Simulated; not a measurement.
## A series in volume per atom on CdSe

Results calculated with an electronic-structure code, not measured. Periodic Kohn-Sham DFT of a crystal at fixed atoms; pressure and stress are positive in compression; the energy is the free energy less that of spherical unpolarised free atoms; site moments are those in the method's own spheres, positive along +z.

Cell of the first row (space group Fm-3m, No. 225):
```
CdSe
1.0
      0.0000     2.8110     2.8110
      2.8110     0.0000     2.8110
      2.8110     2.8110     0.0000
Cd Se
1 1
Direct
  0.00000 0.00000 0.00000
  0.50000 0.50000 0.50000
```

Settings of every row: method all-electron LAPW; functional PBE; relativity scalar; k mesh 12x12x12; filling fermi-dirac; smearing width 0.03 eV; basis error target 1 meV/atom; nucleus gaussian.

Atom start moment: 0 on all atoms.

Limits: the cell comes from a prototype or a list of computed structures and needn't be the stable phase.

| row | volume per atom (Å³) | pressure (GPa) | energy less free atoms (eV/atom) |
| --- | --- | --- | --- |
| 1 | 22.212 | 4.237 | -2.5873 |
| 2 | 22.908 | 1.935 | -2.6006 |
| 3 | 23.617 | ? | ? |
| 4 | 24.325 | -1.678 | -2.6008 |
| 5 | 25.034 | -3.061 | -2.5902 |

Question: what pressure and energy less free atoms should row 3 give?

Worked fit of pressure. Take u = (V_r/V)^(2/3) − 1 with V_r = 23.617 Å³ an atom, which is twice the finite (Eulerian) strain; such expansions in the strain, on which the Birch-Murnaghan equation of state is built, carry the rest volume and the bulk modulus. The shown rows have u = 0.04174, 0.02053, -0.0195, -0.0381. Least squares give pressure = −0.033 + 90.285 × u + 286.14 × u² GPa; a straight line predicts inner rows, each left out in turn, worse (root mean square 0.26 against 0.016 GPa). The rows lie off it by 0.003, -0.006, 0.007, -0.004 (root mean square 0.0052 GPa). The pressure vanishes at u = 0.0004, or V = 23.6 Å³ an atom, and there the bulk modulus at fixed shape and fractions is B = −V dP/dV = (2/3)(1 + u) dP/du = 60.4 GPa. The withheld row has u = 0, so the fit gives −0.033 + 90.285 × (0) + 286.14 × (0)² = -0.033 GPa.

The calculation gave -0.033 GPa. The fit meets it to the printed digit.

Worked fit of energy less free atoms. Take u = (V_r/V)^(2/3) − 1 with V_r = 23.617 Å³ an atom, which is twice the finite (Eulerian) strain; such expansions in the strain, on which the Birch-Murnaghan equation of state is built, carry the rest volume and the bulk modulus. The shown rows have u = 0.04174, 0.02053, -0.0195, -0.0381. Least squares give energy less free atoms = −2.60471 − 0.0011 × u + 9.999 × u² eV/atom; a straight line predicts inner rows, each left out in turn, worse (root mean square 0.0092 against 0.00021 eV/atom). The rows lie off it by 0.0000, -0.0001, 0.0001, 0.0000. Its lowest point lies at u = 0.0001, or V = 23.62 Å³ an atom, and the curvature there gives the bulk modulus at fixed shape and fractions, B = (4/9)(1 + u)² E″(u)/V = 60.3 GPa. The withheld row has u = 0, so the fit gives −2.60471 − 0.0011 × (0) + 9.999 × (0)² = -2.6047 eV/atom.

The calculation gave -2.6047 eV/atom. The fit meets it to the printed digit.

Timing: 5 timed runs behind this (inputs of 2 atoms) needed 12 to 15 s of wall time each (median 13 s), on one thread (processor not recorded). Launch command: `dft run input.yaml --threads 1 --pin off --max-ram 2048MiB --backend cpu --events-out ev --progress --plain --runs-dir out`. The program was a development build.
